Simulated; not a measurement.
Equation of state of iron, hcp

All numbers below come from DFT, r2SCAN, plane waves (500 eV) with PAW, scalar-relativistic. The PAW files were generated under PBE, with cores re-solved for the functional.

The cell is scaled uniformly from the relaxed one, with fractional coordinates and shape fixed. Energies are extrapolated to zero smearing, pressures are those at the given smearing. Magnetic state: ferromagnetic.

```json
{"V (Å³/atom)": "10.766", "E − E₀ (meV/atom)": "104.8", "P (GPa)": "25.18", "sphere moment (μB)": "2.69"}
{"V (Å³/atom)": "11.255", "E − E₀ (meV/atom)": "46.0", "P (GPa)": "14.80", "sphere moment (μB)": "2.76"}
{"V (Å³/atom)": "11.744", "E − E₀ (meV/atom)": "11.8", "P (GPa)": "7.42", "sphere moment (μB)": "2.86"}
{"V (Å³/atom)": "12.234", "E − E₀ (meV/atom)": "-0.2", "P (GPa)": "0.48", "sphere moment (μB)": "2.92"}
{"V (Å³/atom)": "12.723", "E − E₀ (meV/atom)": "8.0", "P (GPa)": "-5.85", "sphere moment (μB)": "2.95"}
{"V (Å³/atom)": "13.212", "E − E₀ (meV/atom)": "34.0", "P (GPa)": "-11.00", "sphere moment (μB)": "2.97"}
{"V (Å³/atom)": "13.702", "E − E₀ (meV/atom)": "74.2", "P (GPa)": "-14.92", "sphere moment (μB)": "3.00"}
```

Q: Fit a third-order Birch-Murnaghan equation.

A: V₀ = 12.27 Å³/atom, B₀ = 161 GPa, B₀′ = 2.1.

Timing: 7 timed runs behind this (r2SCAN equation of state; inputs of 2 atoms) needed 33 to 58 s of wall time each (median 47 s), on one thread of Intel Xeon Platinum 8259CL (Skylake/Cascade Lake). Launch command: `dft run input.yaml --threads 1 --pin off --max-ram 3584MiB --backend cpu --events-out ev --progress --plain --runs-dir out`. The hosts were shared with other jobs. The program was a development build.
